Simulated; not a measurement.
These are results of DFT PBE, scalar-relativistic, plane waves, PAW, not measurements. Each cell gets a short relaxation within its symmetry: 420 eV, a coarse mesh through Γ, smearing of 0.2 eV, at most 16 steps to 0.08 eV/Å and 0.8 GPa. No spin polarisation. Energies are free energies per atom, good to about 0.1 eV/atom between metallic cells, end volumes are rough, and groups of ends are read at 0.1 Å.

Two trial cells of Mg7Te, not yet relaxed:

A.

```
CELL_PARAMETERS angstrom
-3.13272 3.13272 4.58811
3.13272 -3.13272 4.58811
3.13272 3.13272 -4.58811
ATOMIC_POSITIONS crystal
Mg 0.75000 0.25000 0.50000
Mg 0.25000 0.75000 0.50000
Mg 0.00000 0.66910 0.66910
Mg 0.00000 0.33090 0.33090
Mg 0.33090 0.00000 0.33090
Mg 0.66910 0.00000 0.66910
Mg 0.00000 0.00000 0.00000
Te 0.50000 0.50000 0.00000
```

B.

```
CELL_PARAMETERS angstrom
4.66424 0.00000 0.00000
-2.33212 4.03935 0.00000
0.00000 0.00000 8.46892
ATOMIC_POSITIONS crystal
Mg 0.50000 0.00000 0.00000
Mg 0.00000 0.50000 0.00000
Mg 0.50000 0.50000 0.00000
Mg 0.50000 0.00000 0.50000
Mg 0.00000 0.50000 0.50000
Mg 0.50000 0.50000 0.50000
Mg 0.00000 0.00000 0.50000
Te 0.00000 0.00000 0.00000
```

Question: Which is lower as given, and which after relaxing?

Answer: As given, A is lower by 0.73 eV/atom. Relaxed, B is lower by 0.66 eV/atom, so the order turns round. A goes from I4/mmm at 22.5 Å³/atom to I4/mmm at 44.6 Å³/atom and gains 1.16 eV/atom. B goes from P6/mmm at 19.9 Å³/atom to P6/mmm at 26.0 Å³/atom and gains 2.56 eV/atom. The closest pair in A goes from Mg–Mg at 2.07 Å to Mg–Mg at 2.70 Å. The closest pair in B goes from Mg–Te and Mg–Mg at 2.33 Å to Mg–Te and Mg–Mg at 3.06 Å. At the end: counting Mg atoms around Te (those within 1.25 times the shortest such distance or 1.15 times the sum of covalent radii; a plus sign parts nearer from farther groups; the shortest distance is added where it is long for a bond), A has Te 8+8 from 4.3 Å and B has Te 8. The lowest end among all the guesses of this search lies 0.20 eV/atom under the better of the two.

Spin–orbit coupling, which can matter for Te, is left out.

Of two of the runs behind this (PBE cell relaxation; inputs of 8 atoms), the shorter needed 32 s of wall time and the longer 49 s, on one thread of Intel Xeon 6975P-C (Granite Rapids). Launch command: `dft run input.yaml --threads 1 --pin off --max-ram 2560MiB --backend cpu --events-out ev --progress --plain --runs-dir out`. The hosts were shared, so the times are rough. The program was a development build.
